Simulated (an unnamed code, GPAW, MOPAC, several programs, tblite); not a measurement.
# What each method gives for SnO (GeS-type puckered monolayer)

A free-standing GeS-type puckered monolayer of SnO (it has left that coordination), relaxed with r2SCAN in the unnamed code, was computed with several methods. In-plane lattice: a = 3.787 Å, b = 3.759 Å, γ = 90.0°; thickness between the outer nuclei 2.34 Å. Sn is surrounded by 4 O at 2.22 Å; O is surrounded by 4 Sn at 2.22 Å. Values at 0 K without nuclear motion; spin polarisation is off, and the phase may be a hypothetical one.

```yaml
crystal:
  lattice:
    - [3.78695, 0.00000, 0.00000]
    - [0.00000, 3.75900, 0.00000]
    - [0.00000, 0.00000, 27.70452]
  atoms:
    - { symbol: Sn, position: [0.29999, 0.00000, 0.38518] }
    - { symbol: O, position: [0.30001, 0.50000, 0.34265] }
    - { symbol: Sn, position: [0.79999, 0.50000, 0.30063] }
    - { symbol: O, position: [0.80001, 0.00000, 0.34316] }
```
Periodic in the plane only; c spans the vacuum.

Gaps and times are for a single point on this cell. Times are rough, from shared hosts (Intel Xeon Platinum 8259CL CPU @ 2.50GHz), and each method has its own mesh and cell size. PM6 (MOPAC), PM7 (MOPAC), GFN1-xTB (tblite), GFN2-xTB (tblite) treat a cluster of cells at its zone centre, which samples few k points: where these miss a band edge, the gap comes out too large for that reason alone. Gaps from k meshes are read at a limited set of points (mesh, symmetry points, PBE's band edges), so each method's own least gap may be somewhat smaller. xTB and the PM methods were fitted mostly to molecules, and can miss a solid's gap by electronvolts. Minimal bases can be far off for gaps. GLLB-SC's gap includes the derivative discontinuity. d marks a direct gap, i an indirect one (no mark: not told apart), a dash a value that wasn't computed or didn't pass its checks.

```csv
method,kind,gap (eV),atoms computed,processor time
PM7 (MOPAC),semi-empirical,8.91,36,
PM6 (MOPAC),semi-empirical,6.69,36,
GFN1-xTB (tblite),tight binding,5.18,36,
GFN2-xTB (tblite),tight binding,3.42,36,
light PBE (260 eV and a coarse mesh),light plane-wave,3.05 i,4,7.5 s
PBE/single zeta (GPAW),small basis,3.15 d,4,
PBE,semilocal,3.08 i,4,31 s
r2SCAN,semilocal,3.44 i,4,71 s
GLLB-SC (GPAW),model potential,5.25,4,
```

Against r2SCAN (3.44 eV) and with closed or daggered gaps left aside, the nearest gap at the points sampled is that of GFN2-xTB (tblite) (-0.02 eV) and the farthest that of PM7 (MOPAC) (+5.47 eV). r2SCAN is only a yardstick of convenience: semilocal gaps usually lie below measured ones, which GLLB-SC and hybrids aim to mend.

Spin-orbit coupling is left out, which matters wherever the heavy atoms make up the band edges.
